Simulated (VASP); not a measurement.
# KMgF₃: optical spectrum of independent particles, by functional

KMgF₃, Pm-3m (no. 221), 5 atoms in the cell.

| Functional | ε at zero frequency, electronic | Refractive index at 633 nm | Refractive index at 1064 nm | Direct gap on the mesh (eV) |
|---|---|---|---|---|
| PBE | 2.07 | 1.45 | 1.44 | 7.63 |
| LDA | 2.14 | 1.47 | 1.46 | 7.29 |
| PBEsol | 2.10 | 1.46 | 1.45 | 7.45 |
| r2SCAN | 1.96 | 1.41 | 1.40 | 8.57 |
| TB-mBJ | 1.73 | 1.32 | 1.31 | 11.08 |
| TPSS | 2.03 | 1.43 | 1.43 | 7.95 |

Limits: The pull between electron and hole is left out; rows 1, 2, 3, 4, 6: the onset follows the functional's gap, which semilocal functionals usually make too small.

## Input of the first row

INCAR:
```
ALGO = Normal
CSHIFT = 0.1
EDIFF = 1E-7
ENCUT = 460
GGA = PE
ISMEAR = 0
KPAR = 4
LASPH = T
LCHARG = F
LOPTICS = T
LWAVE = T
NBANDS = 44
NEDOS = 2000
PREC = Accurate
SIGMA = 0.02
```

KPOINTS:
```
k-points
0
Gamma
  8 8 8
```

POSCAR:
```
KMgF3
1.0
    3.9859000000      0.0000000000      0.0000000000
    0.0000000000      3.9859000000      0.0000000000
    0.0000000000      0.0000000000      3.9859000000
K Mg F
1 1 3
Direct
    0.5000000000      0.5000000000      0.5000000000
    0.0000000000      0.0000000000      0.0000000000
    0.0000000000      0.0000000000      0.5000000000
    0.0000000000      0.5000000000      0.0000000000
    0.5000000000      0.0000000000      0.0000000000
```

Commands:
```
cat potpaw_PBE.64/K_sv/POTCAR potpaw_PBE.64/Mg/POTCAR potpaw_PBE.64/F/POTCAR > POTCAR
mpirun -np 4 vasp_std > vasp.out
```

Changes of the last row against the first:
```
- GGA = PE
+ METAGGA = TPSS
+ LMIXTAU = True
```

VASP 6.6.1 took 13 s on 4 cores (AMD EPYC 9R45 (Zen 5)), a shared host.
